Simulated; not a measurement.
**Two states of VClO**

```xyz
12
Lattice="3.8219 8.1024 0.0000 3.8219 -8.1024 0.0000 0.0000 0.0000 3.3633" Properties=species:S:1:pos:R:3 pbc="T T T"
V     3.8219   -7.3165    1.6816
V     3.8219    0.7859    1.6816
V     1.9110   -0.7859    0.0000
V     5.7329   -0.7859    0.0000
O     3.8219   -0.6725    0.0000
O     3.8219    7.4299    0.0000
O     1.9110    0.6725    1.6816
O     5.7329    0.6725    1.6816
Cl    3.8219   -5.6312    0.0000
Cl    3.8219    2.4712    0.0000
Cl    1.9110   -2.4712    1.6816
Cl    5.7329   -2.4712    1.6816
```

Level: PBE, with U_eff = 5.28 eV on V d (all-electron-ortho-atomic projectors); 420 eV; 3×3×6 Γ-centred mesh; fermi-dirac occupations (width 0.1 eV); the program, fixed geometry.

State A: V1 up, V2 up, V3 down, V4 down (collinear spin). State B: V1 up, V2 down, V3 up, V4 down (collinear spin).

Problem. Which state is lower, and how do they differ?

Solution. State B is lower by 2.3 meV an atom at zero smearing.

```
state  free energy (meV/atom)  largest moment in a small sphere (μB)  net moment (μB/cell)  gap on mesh (eV)  pressure (GPa)  largest force (eV/Å)
    A                     2.3                                   1.51                  0.00              2.39             5.2                  1.78
    B                     0.0                                   1.51                  0.00              2.62             5.4                  1.99
```

Origin: a known structure type with other elements, at an estimated volume, so it need not be a known compound. Caveats: atoms or cell far from equilibrium; an odd or shifted mesh can miss the band edges, so this level's true gap may be smaller.

Of two timed runs behind this (inputs of 12 atoms), the shorter took 70 s of wall time and the longer 75 s, on 2 threads of Intel Xeon 6975P-C (Granite Rapids). Launch command: `dft run input.yaml --threads 2 --pin off --max-ram 5120MiB --backend cpu --events-out ev --progress --plain --runs-dir out`. The hosts were shared, and the program was a development build.
